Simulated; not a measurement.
## Na started in the widest void in rocksalt MgSe, 65 atoms, charge +1

Theory: unnamed code, DFT, HSE06, PAW, plane waves.

The input as it was run:

```yaml
crystal:
  lattice:
    - [10.899494, 0.000000, 0.000000]
    - [0.000000, 10.899494, 0.000000]
    - [0.000000, 0.000000, 10.899494]
  atoms:
    - { symbol: Se, position: [0.250228, 0.999129, 0.999639] }
    - { symbol: Se, position: [0.250154, 0.995037, 0.499879] }
    - { symbol: Se, position: [0.250108, 0.499351, 0.995515] }
    - { symbol: Se, position: [0.242938, 0.507386, 0.507886] }
    - { symbol: Se, position: [0.749697, 0.999953, 0.000494] }
    - { symbol: Se, position: [0.750477, 0.999200, 0.499872] }
    - { symbol: Se, position: [0.750441, 0.499350, 0.999744] }
    - { symbol: Se, position: [0.754656, 0.499605, 0.500091] }
    - { symbol: Se, position: [0.999742, 0.249651, 0.999631] }
    - { symbol: Se, position: [0.995587, 0.249559, 0.499839] }
    - { symbol: Se, position: [0.000558, 0.749117, 0.000444] }
    - { symbol: Se, position: [0.999820, 0.749840, 0.499864] }
    - { symbol: Se, position: [0.499920, 0.249587, 0.995580] }
    - { symbol: Se, position: [0.508109, 0.242119, 0.507966] }
    - { symbol: Se, position: [0.499919, 0.749850, 0.999721] }
    - { symbol: Se, position: [0.500182, 0.754174, 0.500126] }
    - { symbol: Se, position: [0.999738, 0.999133, 0.250182] }
    - { symbol: Se, position: [0.000568, 0.999960, 0.749635] }
    - { symbol: Se, position: [0.995680, 0.499366, 0.250112] }
    - { symbol: Se, position: [0.999843, 0.499339, 0.750364] }
    - { symbol: Se, position: [0.499952, 0.994947, 0.250080] }
    - { symbol: Se, position: [0.499982, 0.999219, 0.750424] }
    - { symbol: Se, position: [0.507933, 0.507611, 0.242777] }
    - { symbol: Se, position: [0.500225, 0.499561, 0.754630] }
    - { symbol: Se, position: [0.241822, 0.241222, 0.241848] }
    - { symbol: Se, position: [0.250394, 0.249712, 0.754321] }
    - { symbol: Se, position: [0.250325, 0.753827, 0.250277] }
    - { symbol: Se, position: [0.250227, 0.749935, 0.750485] }
    - { symbol: Se, position: [0.754436, 0.249755, 0.250274] }
    - { symbol: Se, position: [0.750600, 0.249575, 0.750508] }
    - { symbol: Se, position: [0.750582, 0.749938, 0.250131] }
    - { symbol: Se, position: [0.749728, 0.749097, 0.749666] }
    - { symbol: Mg, position: [0.999650, 0.999095, 0.999604] }
    - { symbol: Mg, position: [0.997526, 0.996918, 0.500017] }
    - { symbol: Mg, position: [0.997517, 0.499490, 0.997472] }
    - { symbol: Mg, position: [0.000036, 0.501182, 0.501708] }
    - { symbol: Mg, position: [0.500058, 0.996905, 0.997435] }
    - { symbol: Mg, position: [0.501796, 0.999412, 0.501736] }
    - { symbol: Mg, position: [0.501749, 0.501174, 0.999943] }
    - { symbol: Mg, position: [0.520553, 0.520115, 0.520534] }
    - { symbol: Mg, position: [0.248397, 0.247820, 0.999432] }
    - { symbol: Mg, position: [0.229626, 0.229103, 0.520082] }
    - { symbol: Mg, position: [0.250086, 0.751921, 0.997632] }
    - { symbol: Mg, position: [0.248567, 0.749925, 0.501809] }
    - { symbol: Mg, position: [0.752573, 0.249501, 0.997593] }
    - { symbol: Mg, position: [0.750559, 0.247996, 0.501791] }
    - { symbol: Mg, position: [0.750545, 0.749934, 0.999686] }
    - { symbol: Mg, position: [0.752749, 0.752131, 0.500108] }
    - { symbol: Mg, position: [0.248411, 0.998881, 0.248306] }
    - { symbol: Mg, position: [0.250103, 0.997045, 0.752493] }
    - { symbol: Mg, position: [0.229773, 0.519569, 0.229656] }
    - { symbol: Mg, position: [0.248605, 0.501212, 0.750446] }
    - { symbol: Mg, position: [0.752580, 0.997059, 0.250021] }
    - { symbol: Mg, position: [0.750570, 0.999132, 0.750476] }
    - { symbol: Mg, position: [0.750519, 0.501251, 0.248485] }
    - { symbol: Mg, position: [0.752766, 0.499531, 0.752660] }
    - { symbol: Mg, position: [0.999500, 0.247833, 0.248308] }
    - { symbol: Mg, position: [0.997735, 0.249490, 0.752446] }
    - { symbol: Mg, position: [0.997675, 0.751952, 0.249987] }
    - { symbol: Mg, position: [0.999764, 0.749935, 0.750453] }
    - { symbol: Mg, position: [0.520269, 0.228935, 0.229585] }
    - { symbol: Mg, position: [0.501906, 0.247981, 0.750446] }
    - { symbol: Mg, position: [0.501844, 0.749971, 0.248496] }
    - { symbol: Mg, position: [0.500186, 0.752127, 0.752668] }
    - { symbol: Na, position: [0.375180, 0.374311, 0.374929] }
  symmetry: { detect: false }
kpoints:
  mp_grid: { grid: [1, 1, 1], shift: [0.25, 0.25, 0.25] }
hamiltonian:
  xc: hse06
total_charge: 1
scf:
  occupations: { method: fermi_dirac, width: 0.01 }
output:
  forces: true
  eigenvalues: true
  populations: true
  charged_corrections: { epsilon: 9 }
  eigenstates: { kpoints: [[0.25, 0.25, 0.25]], e_range: [-6.0, 6.0], localisation: true }
```

Started with:

```sh
dft run in.yaml --threads 8 --pin off --max-ram 118750MiB --runs-dir r --events-out ev --progress --plain --backend cuda --devices 0, --max-vram 170GiB
```

Output (machine lines and repeated set-up lines are left out; […] marks rows cut from tables):

```
Pseudopotentials: kind: paw
Functional definition: HSE06
  parameter a = 0.25
  parameter omega = 0.11/bohr
  exchange = pbe_x - a*pbe_x_sr(omega) + a*exact_x_sr(omega)
  correlation = pbe_c
Crystal: 65 atoms, lattice volume = 1294.849 Å³
Basis set: ecut = 420 eV, 25341 PW (Γ), exchange–correlation on 150×150×150 points (8 copies of the dense FFT grid, shifted against one another)
Bands: 504, of which v1, the nominal top of the filled ones, is band 420 counted from 1 (419 counted from 0)
Symmetry: 1 space group operations
k-points: 1
Non-local potential: Se, projectors of the file, l = 0: 2, l = 1: 2, l = 2: 3, l = 3: 1
Non-local potential: Mg, projectors of the file, l = 0: 3, l = 1: 2, l = 2: 1
Non-local potential: Na, projectors of the file, l = 0: 3, l = 1: 2, l = 2: 1
PAW form: soft (Blöchl's): semilocal exchange-correlation on the pseudo side does not see the compensation charge
PAW frozen core: Se, regenerated for the run's functional, and the local potential with it (the file was generated under x = pbe(κ = 0.804, μ = 0.2195149727645171), c = pbe(β = 0.06672455060314922))
PAW frozen core: Mg, regenerated for the run's functional, and the local potential with it (the file was generated under x = pbe(κ = 0.804, μ = 0.2195149727645171), c = pbe(β = 0.06672455060314922))
PAW frozen core: Na, regenerated for the run's functional, and the local potential with it (the file was generated under x = pbe(κ = 0.804, μ = 0.2195149727645171), c = pbe(β = 0.06672455060314922))
PAW one-centre angular grid: Se, 590 points (default); XC on 64 Gauss nodes
PAW one-centre angular grid: Mg, 110 points (default); XC on 96 Gauss nodes
PAW one-centre angular grid: Na, 110 points (default); XC on 96 Gauss nodes
Initial density: superposition of atomic densities (neutral atoms scaled as one to the charged cell's electrons: chi_scale 0, normalization atom), corrected by the library's trained network
Initial wavefunctions: pseudopotential atomic-orbital guess
Functional: x = pbe(κ = 0.804, μ = 0.2195149727645171), c = pbe(β = 0.06672455060314922), warm-up for x = pbe(κ = 0.804, μ = 0.2195149727645171) + 0.25 (exact − pbe) at short range (hse, ω = 0.20786987370883472 Å⁻¹), c = pbe(β = 0.06672455060314922); HSE06 as pw.x's `hse` composes it (authors' and Libxc's form: `xc: wpbeh`)
SCF iter   1: F=—  HF=-238144.410832 eV  |F-HF|=—  |Δ(HF+E_count)|=         —  Δρ=3.71e-3  dr2=1.60e-1  ethr=1.77e-3  ⟨swp⟩=18.0  Hψ=2375  notcnv=0
preconditioner: auto → none  [insulator: Δε(μ)=2.509 eV  Ē_g=10.169 eV  σ=0.010 eV  W_gap=1.00  n_scr=364 (ndim 8)  ℏωp=16.5 eV  f_vac=0.000  D(μ)=0.00/eV (n_scr^D=0)]
SCF iter   2: F=—  HF=-238144.355234 eV  |F-HF|=—  |Δ(HF+E_count)|=   5.56e-2  Δρ=1.63e-3  dr2=2.47e-2  ethr=1.90e-5  ⟨swp⟩=13.0  Hψ=1404  notcnv=0  defer=5
SCF iter   3: F=—  HF=-238144.348674 eV  |F-HF|=—  |Δ(HF+E_count)|=   6.56e-3  Δρ=5.07e-4  dr2=9.31e-3  ethr=2.94e-6  ⟨swp⟩=8.0  Hψ=1428  notcnv=0  defer=5
iter 4 solved again at ethr=2.45e-8 eV; its pass at ethr=1.11e-6 eV (dr2=2.06e-4 eV) is discarded
SCF iter   4: F=-238144.346524 eV  HF=-238144.346644 eV  |F-HF|=1.20e-4  |Δ(HF+E_count)|=   2.03e-3  Δρ=1.31e-4  dr2=2.56e-4  ethr=2.45e-8  ⟨swp⟩=6.0  Hψ=2787  notcnv=0  defer=5
eigensolver tolerance schedule calibrated: the retry pair's looser diagonalisation under-reported the residual by θ = 0.20 (0.12/decade); ethr = c·dr2/N_el runs at the constant in force after the calibration composes with the one it found (an armed cap, an earlier calibration), c = 7.1e-2
SCF 1 stopped early in 4 iterations: F = -238144.346524 eV  dr2 = 2.56e-4
  greatest PAW one-centre occupation: 1.000 electrons in one spin orbital (limit 2), on the Mg atom at site 60 (counted from 0), in its partial waves of l = 0
Initial density: handed on by an earlier stage of this run
Initial wavefunctions: those handed on with the density
Functional: x = pbe(κ = 0.804, μ = 0.2195149727645171) + 0.25 (exact − pbe) at short range (hse, ω = 0.20786987370883472 Å⁻¹), c = pbe(β = 0.06672455060314922); HSE06 as pw.x's `hse` composes it (authors' and Libxc's form: `xc: wpbeh`)
Exchange kernel: α = 0.2500, screened, ω = 0.2079 Å⁻¹, Wigner–Seitz truncation, v(0) = 944.4203 eV·Å³, q-mesh 1×1×1, nearest image of the exchange supercell L = 10.90 Å, pair-density grid 48×48×48, without the augmentation charges, whose exchange is taken in its separable form (sized by the pseudopotential files, 75×75×75 at the most), smooth part of the exchange summed in real space on grids 48×4
Frozen-core exchange: fock
SCF iter   1: F=—  HF=-238209.076692 eV  |F-HF|=—  |Δ(HF+E_count)|=         —  Δρ=4.02e-3  dr2=1.28e-1  ethr=3.05e-7  ⟨swp⟩=16.0  Hψ=2392  notcnv=0
preconditioner: auto → none  [insulator: Δε(μ)=3.393 eV  Ē_g=11.584 eV  σ=0.010 eV  W_gap=1.00  n_scr=364 (ndim 8)  ℏωp=16.5 eV  f_vac=0.000  D(μ)=0.00/eV (n_scr^D=0)]
SCF iter   2: F=—  HF=-238208.885981 eV  |F-HF|=—  |Δ(HF+E_count)|=   1.91e-1  Δρ=1.88e-3  dr2=3.09e-2  ethr=3.05e-7  ⟨swp⟩=5.0  Hψ=1895  notcnv=0
SCF iter   3: F=—  HF=-238208.880756 eV  |F-HF|=—  |Δ(HF+E_count)|=   5.22e-3  Δρ=6.18e-4  dr2=1.35e-2  ethr=3.05e-7  ⟨swp⟩=4.0  Hψ=1494  notcnv=0
SCF iter   4: F=—  HF=-238209.017981 eV  |F-HF|=—  |Δ(HF+E_count)|=   1.37e-1  Δρ=5.34e-4  dr2=4.63e-3  ethr=3.05e-7  ⟨swp⟩=6.0  Hψ=1994  notcnv=0
SCF iter   5: F=—  HF=-238209.016667 eV  |F-HF|=—  |Δ(HF+E_count)|=   1.31e-3  Δρ=1.19e-4  dr2=1.65e-3  ethr=3.05e-7  ⟨swp⟩=4.0  Hψ=1514  notcnv=0
SCF iter   6: F=—  HF=-238209.016299 eV  |F-HF|=—  |Δ(HF+E_count)|=   3.68e-4  Δρ=5.10e-5  dr2=1.79e-4  ethr=1.32e-7  ⟨swp⟩=6.0  Hψ=1149  notcnv=0
SCF iter   7: F=—  HF=-238209.017651 eV  |F-HF|=—  |Δ(HF+E_count)|=   1.35e-3  Δρ=6.14e-5  dr2=1.04e-4  ethr=4.16e-9  ⟨swp⟩=5.0  Hψ=1895  notcnv=0
SCF iter   8: F=-238209.017625 eV  HF=-238209.017627 eV  |F-HF|=1.70e-6  |Δ(HF+E_count)|=   2.42e-5  Δρ=9.58e-6  dr2=4.57e-6  ethr=4.16e-9  ⟨swp⟩=4.0  Hψ=1030  notcnv=0
SCF 2 stopped early in 8 iterations: F = -238209.017625 eV  dr2 = 4.57e-6
  Residual-converged pass: ⟨swp⟩=4.0  Hψ=1392  notcnv=0  max |occ|·‖R‖ = 5.2e-6 eV (tolerance 6.7e-6 eV)  dr2=4.50e-6  dr2_onsite=1.99e-7  max |Δocc| = 0.0e0
  greatest PAW one-centre occupation: 1.000 electrons in one spin orbital (limit 2), on the Na atom at site 64 (counted from 0), in its partial waves of l = 1
hybrid outer 1: dexx = +1.424e-1 eV, tail = 1.20e-3 eV
SCF iter   1: F=—  HF=-238209.018582 eV  |F-HF|=—  |Δ(HF+E_count)|=         —  Δρ=4.74e-5  dr2=1.23e-5  ethr=7.15e-7  ⟨swp⟩=11.0  Hψ=1110  notcnv=0
preconditioner: auto → none  [insulator: Δε(μ)=3.391 eV  Ē_g=11.576 eV  σ=0.010 eV  W_gap=1.00  n_scr=364 (ndim 8)  ℏωp=16.5 eV  f_vac=0.000  D(μ)=0.00/eV (n_scr^D=0)]
SCF iter   2: F=—  HF=-238209.018601 eV  |F-HF|=—  |Δ(HF+E_count)|=   1.90e-5  Δρ=2.20e-5  dr2=3.36e-6  ethr=9.63e-10  ⟨swp⟩=4.0  Hψ=1863  notcnv=0
SCF iter   3: F=—  HF=-238209.018601 eV  |F-HF|=—  |Δ(HF+E_count)|=   8.06e-7  Δρ=9.84e-6  dr2=1.35e-6  ethr=2.06e-10  ⟨swp⟩=3.0  Hψ=1166  notcnv=0
SCF iter   4: F=—  HF=-238209.018608 eV  |F-HF|=—  |Δ(HF+E_count)|=   6.94e-6  Δρ=6.46e-6  dr2=4.63e-7  ethr=4.70e-11  ⟨swp⟩=7.0  Hψ=1779  notcnv=0  defer=1
SCF iter   5: F=—  HF=-238209.018607 eV  |F-HF|=—  |Δ(HF+E_count)|=   1.38e-7  Δρ=1.61e-6  dr2=2.35e-7  ethr=3.68e-11  ⟨swp⟩=4.0  Hψ=1221  notcnv=0
SCF iter   6: F=-238209.018607 eV  HF=-238209.018607 eV  |F-HF|=1.41e-8  |Δ(HF+E_count)|=   5.34e-8  Δρ=5.32e-7  dr2=1.19e-8  ethr=1.75e-11  ⟨swp⟩=3.0  Hψ=997  notcnv=0
SCF 3 converged in 6 iterations: F = -238209.018607 eV  dr2 = 1.19e-8
  Residual-converged pass: ⟨swp⟩=3.0  Hψ=1104  notcnv=0  max |occ|·‖R‖ = 2.3e-6 eV (tolerance 2.5e-6 eV)  dr2=9.84e-9  dr2_onsite=1.14e-8  max |Δocc| = 0.0e0
hybrid outer 2: dexx = +7.584e-6 eV, tail = 6.06e-7 eV, Δε = 2.32e-3 eV (about 9.76e-5 eV left of the loop's levels), ΔF = 2.16e-3 eV/Å (tail 7.62e-4)
NSCF: frozen V_eff on 1 k-points
hybrid SCF converged: 2 outer / 14 inner (+4 warm-up), last move |dexx| = 7.58e-6 eV, tail = 6.06e-7 eV
Stability not checked: this state was not tested for a lower state beside it, because the functional holds exact exchange (a hybrid, or Hartree-Fock), whose exchange loop this test does not read (fock_operator; see scf.lower_state_search)
Free energy (F): -238209.018608 eV
Harris-Foulkes:  -238209.018608 eV  (|F-HF|=1.41e-8)
Internal energy: -238209.018608 eV  (E = F + TS)
E sigma→0 (E₀):  -238209.018608 eV
Fermi energy:    8.874473 eV
--- Per-component energies (eV) ---
  E_band       = -25198.581494
  E_kinetic    = 6410.584070
  E_local      = -123157.030057  (includes V_loc(G=0)·N_el)
  E_nonlocal   = -15973.327099
  E_hartree    = 54292.779752
  E_xc         = -3511.775043
  E_vxc        = -3581.730274  (∫ρ·V_xc dr)
  E_exx        = -3879.849326  (= α·E_x^exact, valence–valence)
  E_paw        = -67722.476648  (= ΣΔE_a)
  E_vpaw       = 10277.062258  (= ΣTr[D̂ρ^β])
  E_aug_tail   = -0.019397  (compensation charges beyond the density's cutoff)
  E_ewald      = -84632.483430
  E_core_change = -35.421461  (= ΣΔE_core)
  E_smearing   = -0.000000  (= −TS)
  E_closure    = 0.000031  (closes the sum)
  E_deformation_potential = 14.410456  (in the stress; not in F)
  Σ components = -238209.018608   (vs F -238209.018608, Δ=0.00e0)
--- Forces (eV/Å), atoms counted from 1 ---
  atom   1  Se     0.00219252    -0.00882949    -0.00819352
  atom   2  Se    -0.00291343     0.04264499     0.00354278
  atom   3  Se    -0.00149046     0.00225040     0.04641207
  atom   4  Se     0.01594533    -0.02549592    -0.02323592
  atom   5  Se     0.00034088    -0.00064671    -0.00087402
  atom   6  Se     0.00710591    -0.00619715    -0.00171108
  atom   7  Se     0.00727431    -0.00243801    -0.00544121
  atom   8  Se    -0.03943794     0.00249352     0.00388176
  atom   9  Se    -0.00926565     0.00220481    -0.00814967
  atom  10  Se     0.04412718    -0.00171949     0.00478522
  atom  11  Se    -0.00168567     0.00011302    -0.00020990
  atom  12  Se    -0.00531861     0.00604687    -0.00087071
  atom  13  Se     0.00404344    -0.00325888     0.04315472
  atom  14  Se    -0.02556986     0.01985232    -0.02616351
  atom  15  Se    -0.00029977     0.00626733    -0.00605966
  atom  16  Se     0.00355154    -0.04127801     0.00402095
  atom  17  Se    -0.00982050    -0.00876597     0.00100565
  atom  18  Se    -0.00124480    -0.00158629     0.00028254
  atom  19  Se     0.04129041     0.00235097    -0.00401438
  atom  20  Se    -0.00633046    -0.00197240     0.00603614
  atom  21  Se     0.00356882     0.04592132    -0.00354162
  atom  22  Se    -0.00236057    -0.00613121     0.00593519
  atom  23  Se    -0.02241787    -0.03094546     0.01668052
  atom  24  Se     0.00263716     0.00337661    -0.04100503
  atom  25  Se     0.03537040     0.03437378     0.03086417
  atom  26  Se    -0.00497027    -0.00259684    -0.04268455
  atom  27  Se    -0.00441285    -0.04247405    -0.00378526
  atom  28  Se     0.00238950     0.00634250     0.00667706
  atom  29  Se    -0.04354537    -0.00306965    -0.00488516
  atom  30  Se     0.00679296     0.00394487     0.00661201
  atom  31  Se     0.00643913     0.00762650     0.00253018
  atom  32  Se     0.00288292     0.00254996     0.00179105
  atom  33  Mg    -0.00128020    -0.00250530    -0.00156161
  atom  34  Mg    -0.00704096    -0.00804013     0.00161999
  atom  35  Mg    -0.00746602     0.00225508    -0.00779117
  atom  36  Mg    -0.00246958     0.00599076     0.00547020
  atom  37  Mg     0.00223962    -0.00755865    -0.00748357
  atom  38  Mg     0.00505880    -0.00248424     0.00615642
  atom  39  Mg     0.00562976     0.00659295    -0.00133501
  atom  40  Mg     0.03088002     0.03057124     0.03083771
  atom  41  Mg    -0.00564447    -0.00611568    -0.00181927
  atom  42  Mg    -0.03180677    -0.03317333     0.03534000
  atom  43  Mg    -0.00215631     0.01006120    -0.00903894
  atom  44  Mg    -0.00488620     0.00254835     0.00374816
  atom  45  Mg     0.00857910    -0.00243479    -0.00817848
  atom  46  Mg     0.00039007    -0.00555247     0.00516770
  atom  47  Mg     0.00177247     0.00276810    -0.00271142
  atom  48  Mg     0.00713778     0.00755971     0.00162309
  atom  49  Mg    -0.00627900    -0.00286260    -0.00452007
  atom  50  Mg    -0.00134659    -0.00801276     0.00766792
  atom  51  Mg    -0.03222003     0.03602804    -0.03367535
  atom  52  Mg    -0.00486554     0.00522380     0.00053724
  atom  53  Mg     0.00943792    -0.00916832    -0.00172329
  atom  54  Mg     0.00187694    -0.00304421     0.00208597
  atom  55  Mg     0.00108109     0.00516578    -0.00426799
  atom  56  Mg     0.00701453     0.00244258     0.00656482
  atom  57  Mg    -0.00231507    -0.00631485    -0.00586435
  atom  58  Mg    -0.00910350    -0.00211789     0.00967422
  atom  59  Mg    -0.00776322     0.00934670    -0.00166865
  atom  60  Mg    -0.00262870     0.00258387     0.00223142
  atom  61  Mg     0.03492866    -0.03263689    -0.03263391
  atom  62  Mg     0.00427561    -0.00586584     0.00196957
  atom  63  Mg     0.00506778     0.00169815    -0.00516319
  atom  64  Mg     0.00178933     0.00814835     0.00750380
  atom  65  Na    -0.00279726    -0.00197940    -0.00216931
  max |Σ_I F_I| component: 7.15e-5 eV/Å
--- Charged-cell corrections in eV (Makov–Payne, q = +1.000 e, ε = 9.000) ---
  F (periodic)     = -238209.018608  (uncorrected; the corrections below are reported, never added to it)
  E_corr1          = +0.208247  (monopole, q²α_M/2εL)
  F Makov-Payne    = -238208.810361  (F + E_corr1; no measured alignment; for a localised charge, not one spread in a band: unchecked)
--- Band table (eV) ---
  k-point 0: bands = ["-73.3799", "-73.3774", "-73.3769", "-73.3725", "-72.9817", "-72.9817", "-72.9813", "-72.9813", "-72.9812", "-72.9809", "-72.9806", "-72.9805", "-72.9803", "-72.9802", "-72.9795", "-72.9793", "-72.9684", "-72.9677", "-72.9659", "-72.9658", "-72.9655", "-72.9651", "-72.9651", "-72.9651", "-72.9649", "-72.9648", "-72.9647", "-72.9646", "-72.9646", "-72.9644", "-72.9639", "-72.9 …
--- Löwdin populations: 65 sites ---
  site symbol       q [e]
     0     Se     17.3118
     1     Se     17.3058
     2     Se     17.3058
     3     Se     17.2811
     4     Se     17.3093
     5     Se     17.3124
     6     Se     17.3124
     7     Se     17.3059
     8     Se     17.3119
     9     Se     17.3058
    10     Se     17.3093
    11     Se     17.3124
    12     Se     17.3057
    13     Se     17.2811
    14     Se     17.3124
    15     Se     17.3059
    16     Se     17.3119
    17     Se     17.3093
    18     Se     17.3058
    19     Se     17.3124
    20     Se     17.3058
    21     Se     17.3124
    22     Se     17.2811
    23     Se     17.3059
    24     Se     17.2797
    25     Se     17.3053
    26     Se     17.3054
    27     Se     17.3121
    28     Se     17.3053
    29     Se     17.3121
    30     Se     17.3121
    31     Se     17.3091
    32     Mg      8.5386
    33     Mg      8.5391
    34     Mg      8.5391
    35     Mg      8.5352
    36     Mg      8.5391
    37     Mg      8.5351
    38     Mg      8.5351
    39     Mg      8.5414
    40     Mg      8.5333
    41     Mg      8.5430
    42     Mg      8.5395
    43     Mg      8.5342
    44     Mg      8.5395
    45     Mg      8.5342
    46     Mg      8.5387
    47     Mg      8.5389
    48     Mg      8.5333
    49     Mg      8.5394
    50     Mg      8.5429
    51     Mg      8.5342
    52     Mg      8.5395
    53     Mg      8.5387
    54     Mg      8.5342
    55     Mg      8.5389
    56     Mg      8.5333
    57     Mg      8.5395
    58     Mg      8.5394
    59     Mg      8.5387
    60     Mg      8.5430
    61     Mg      8.5342
    62     Mg      8.5341
    63     Mg      8.5389
    64     Na      8.4674
  spilling = 0.005418 (of n_electrons = 840.000000)
```

Total energies depend on the potentials used, so only differences within one code and one set of settings carry meaning.

The atoms are those of an earlier PBEsol relaxation. One k point and one spin start were run, so the state needn't be the lowest, and an added charge can sit in a band of the host.

Time: 26 s of wall time on one NVIDIA GB200 with 8 processor threads, on a host shared with other runs; peak host memory 4.5 GiB.
